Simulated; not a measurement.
The calculation used an electronic-structure code, DFT PBE, scalar-relativistic, plane waves, PAW. Cutoff 420 eV, Γ-centred meshes of about 0.25 Å⁻¹ or finer for metals and 0.3 Å⁻¹ for insulators (2π included), Gaussian smearing. No spin polarisation.

Relaxed structures of B5C2, with energies over the first row. Coordination counts B atoms around C (those within 1.25 times the shortest such distance or 1.15 times the sum of covalent radii; a slash parts the counts of unlike sites).

| # | form | sites | V (Å³/atom) | coordination | ΔE (meV/atom) |
| --- | --- | --- | --- | --- | --- |
| 1 | C2/m | B 8j, 8j, 4i; C 4i, 4i | 6.9 | C 3/5 | 0 |
| 2 | C2/m | B 8j, 8j, 4i; C 4i, 4i | 7.1 | C 2/5 | 21 |

A further structure, relaxed alike:

```cif
data_structure
_symmetry_space_group_name_H-M 'C2/m'
_symmetry_Int_Tables_number 12
_cell_length_a 8.3404
_cell_length_b 2.8091
_cell_length_c 7.9748
_cell_angle_alpha 90.000
_cell_angle_beta 120.719
_cell_angle_gamma 90.000
_cell_volume 160.62
loop_
_atom_site_label
_atom_site_type_symbol
_atom_site_symmetry_multiplicity
_atom_site_Wyckoff_symbol
_atom_site_fract_x
_atom_site_fract_y
_atom_site_fract_z
_atom_site_occupancy
B1 B 4 i 0.95598 0.50000 0.37950 1
B2 B 2 c 0.00000 0.00000 0.50000 1
B3 B 4 i 0.16546 0.00000 0.94234 1
C1 C 4 i 0.87230 0.50000 0.15245 1
```

Question: Where does it fall in the ranking, and at what energy?

Answer: It is the highest, 438 meV/atom above row 1, with space group C2/m (No. 12) and 11.5 Å³/atom. Counting B atoms around C, this cell has C 4 and row 1 has C 3/5. This cell holds B–B chains (shortest 1.63 Å); row 1 holds B–B nets (shortest 1.64 Å) and C–C pairs (shortest 1.53 Å). B on a site of symmetry m has 1 C at 1.57 Å and 3 B at 1.63–1.67 Å; B on a site of symmetry 2/m is surrounded by 4 B at 1.63 Å; B on a second site of symmetry m has 2 C at 1.55 Å, 1 C at 1.68 Å and 2 B at 1.87 Å; around C lie 3 B at 1.55–1.57 Å and 1 B at 1.68 Å.

Even the lowest cell shown lies +0.03 eV/atom against the elements' standard structures at this level. No dispersion correction is applied, so the spacing and binding between layers, chains or molecules are poorly described (C2/m at 11.5 Å³/atom), and this can change margins and order among such cells. In C2/m at 11.5 Å³/atom an odd number of electrons in the primitive cell allows no gap without spin; a larger cell or a magnetic state could open one. Trial moments fell under 0.15 μB along the way in C2/m; another start might hold them. With atoms moved at random, row 1 and row 2 came back. The further cell had no clear such test and can be a saddle point. Some candidate types were left out of the draw beforehand, so a known form may be missing.

Wall-clock times, where recorded: PBE single point (2 runs, 7 atoms), 9.6 to 9.7 s each on one thread; PBE cell relaxation (3 runs, 7 to 14 atoms), 26 s to 4.1 min each on one thread; PBE phonon run, 12 min on 3 threads. They ran on Intel Xeon 6975P-C (Granite Rapids). Launch command of the longest: `dft run input.yaml --threads 3 --pin off --max-ram 7680MiB --backend cpu --events-out ev --progress --plain --runs-dir out`. This isn't a like-for-like benchmark. The hosts were shared, and the program was a development build.
